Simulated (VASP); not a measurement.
# AgCl, equation of state: which settings are enough?

AgCl, Fm-3m (no. 225), 2 atoms in the cell. LDA; PAW potentials Ag, Cl (LDA set). VASP 6.6.1.

Wanted: equilibrium volume within 0.2 %; bulk modulus within 1 %.

What the run is for: equation of state.

The series start from Plane-wave cutoff (eV): 340; k-point mesh: 7 × 7 × 7; Volumes: 5 from 0.92 to 1.08; Precision mode (PREC): Accurate; Aspherical gradient terms in the spheres (LASPH): yes; Start of each volume: each volume from scratch. Each series keeps the choices made before it, and each single choice may use up half of a tolerance. Times cover all steps of a run.

## Plane-wave cutoff (eV)

| Plane-wave cutoff (eV) | Equilibrium volume (Å³/atom) | Bulk modulus (GPa) | Time (s) |
|---|---|---|---|
| 210 | 19.35 | 30.4 | 9.3 |
| 260 | 19.28 | 68.37 | 12 |
| 300 | 19.24 | 69.74 | 11 |
| 340 | 19.22 | 69.93 | 12 |
| 390 | 19.21 | 69.25 | 22 |
| 460 | 19.22 | 69.64 | 23 |
| 550 | 19.21 | 69.31 | 34 |
| 650 (reference) | 19.21 | 69.34 | 30 |

## k-point mesh

| k-point mesh | Equilibrium volume (Å³/atom) | Bulk modulus (GPa) | Time (s) |
|---|---|---|---|
| 2 × 2 × 2 | 21.52 | 50.4 | 8.0 |
| 3 × 3 × 3 | 19.38 | 64.72 | 7.6 |
| 4 × 4 × 4 | 19.29 | 69.59 | 12 |
| 5 × 5 × 5 | 19.23 | 68.73 | 12 |
| 6 × 6 × 6 | 19.22 | 70.1 | 20 |
| 7 × 7 × 7 | 19.21 | 69.25 | 22 |
| 9 × 9 × 9 | 19.21 | 69.41 | 34 |
| 11 × 11 × 11 (reference) | 19.21 | 69.46 | 48 |

## Volumes

| Volumes | Equilibrium volume (Å³/atom) | Bulk modulus (GPa) | Time (s) |
|---|---|---|---|
| 5 from 0.88 to 1.12 | 19.21 | 69.39 | 17 |
| 5 from 0.92 to 1.08 | 19.21 | 69.25 | 22 |
| 7 from 0.91 to 1.09 (reference) | 19.21 | 69.4 | 24 |

## Precision mode (PREC)

| Precision mode (PREC) | Equilibrium volume (Å³/atom) | Bulk modulus (GPa) | Time (s) |
|---|---|---|---|
| SingleN | 19.22 | 72.32 | 10 |
| Normal | 19.22 | 69.34 | 11 |
| Accurate (reference) | 19.21 | 69.39 | 17 |

## Aspherical gradient terms in the spheres (LASPH)

| Aspherical gradient terms in the spheres (LASPH) | Equilibrium volume (Å³/atom) | Bulk modulus (GPa) | Time (s) |
|---|---|---|---|
| yes | 19.22 | 69.34 | 11 |
| no | 19.22 | 69.34 | 10 |

## Start of each volume

| Start of each volume | Equilibrium volume (Å³/atom) | Bulk modulus (GPa) | Time (s) |
|---|---|---|---|
| each volume from scratch | 19.22 | 69.34 | 11 |
| orbitals of the volume before (WAVECAR) | 19.22 | 69.34 | 10 |

## Question

The rows run from the loosest to the tightest (no order: aspherical gradient terms in the spheres, start of each volume). For each series: choose the loosest value from which every tighter one stays within half of the tolerance; where there is no order, keep the first row unless others stay within half of the tolerance and take at least 30 % less time, and then take the fastest.

## Answer

- Plane-wave cutoff (eV): 390
- k-point mesh: 7 × 7 × 7
- Volumes: 5 from 0.88 to 1.12
- Precision mode (PREC): Normal
- Aspherical gradient terms in the spheres (LASPH): yes
- Start of each volume: each volume from scratch

## All choices together

| Input | Equilibrium volume (Å³/atom) | Bulk modulus (GPa) | Time (s) |
|---|---|---|---|
| the program's defaults (naive) | 19.34 | 69.26 | 4.4 |
| chosen settings | 19.22 | 69.34 | 11 |
| reference settings throughout | 19.21 | 69.34 | 90 |

The tolerance is met.

## The input

INCAR:
```
SYSTEM = AgCl
GGA = CA ; ISMEAR = 0
SIGMA = 0.03 ; LWAVE = .FALSE.
LCHARG = .FALSE. ; ISIF = 2
NSW = 0 ; PREC = Normal
LASPH = .TRUE. ; LREAL = .FALSE.
ALGO = Normal ; EDIFF = 1E-7
NELM = 120 ; GGA_COMPAT = .FALSE.
ENCUT = 390 ; EFERMI = MIDGAP
```

KPOINTS:
```
Automatic mesh
0
Gamma
  7 7 7
  0 0 0
```

POSCAR.step1:
```
AgCl
1.0
    0.0000000000      2.6209066618      2.6209066618
    2.6209066618      0.0000000000      2.6209066618
    2.6209066618      2.6209066618      0.0000000000
Ag Cl
1 1
Direct
    0.0000000000      0.0000000000      0.0000000000
    0.5000000000      0.5000000000      0.5000000000
```

POSCAR.step2:
```
AgCl
1.0
    0.0000000000      2.6791680073      2.6791680073
    2.6791680073      0.0000000000      2.6791680073
    2.6791680073      2.6791680073      0.0000000000
Ag Cl
1 1
Direct
    0.0000000000      0.0000000000      0.0000000000
    0.5000000000      0.5000000000      0.5000000000
```

POSCAR.step3:
```
AgCl
1.0
    0.0000000000      2.7350000000      2.7350000000
    2.7350000000      0.0000000000      2.7350000000
    2.7350000000      2.7350000000      0.0000000000
Ag Cl
1 1
Direct
    0.0000000000      0.0000000000      0.0000000000
    0.5000000000      0.5000000000      0.5000000000
```

POSCAR.step4:
```
AgCl
1.0
    0.0000000000      2.7886410693      2.7886410693
    2.7886410693      0.0000000000      2.7886410693
    2.7886410693      2.7886410693      0.0000000000
Ag Cl
1 1
Direct
    0.0000000000      0.0000000000      0.0000000000
    0.5000000000      0.5000000000      0.5000000000
```

POSCAR.step5:
```
AgCl
1.0
    0.0000000000      2.8402942737      2.8402942737
    2.8402942737      0.0000000000      2.8402942737
    2.8402942737      2.8402942737      0.0000000000
Ag Cl
1 1
Direct
    0.0000000000      0.0000000000      0.0000000000
    0.5000000000      0.5000000000      0.5000000000
```

Commands (each step's output is kept before the next begins):
```
cat potpaw_LDA.64/Ag/POTCAR potpaw_LDA.64/Cl/POTCAR > POTCAR
cp POSCAR.step1 POSCAR
mpirun -np 1 vasp_std > vasp.out
cp POSCAR.step2 POSCAR
mpirun -np 1 vasp_std > vasp.out
cp POSCAR.step3 POSCAR
mpirun -np 1 vasp_std > vasp.out
cp POSCAR.step4 POSCAR
mpirun -np 1 vasp_std > vasp.out
cp POSCAR.step5 POSCAR
mpirun -np 1 vasp_std > vasp.out
```

The chosen input took VASP 6.6.1 11 s on 1 core (Intel Xeon 6975P-C (Granite Rapids)), a shared host.

## An input that fails: cutoff far too low, on coarse grids (PREC = Low)

It runs to its end, but against the unchanged starting input it is off by 0.63 % in the equilibrium volume, 957 % in the bulk modulus.

Changes against the starting input:
```
(all steps)
- PREC = Accurate
- NELM = 120
- ENCUT = 340
+ PREC = Low
+ NELM = 73
+ ENCUT = 160
```
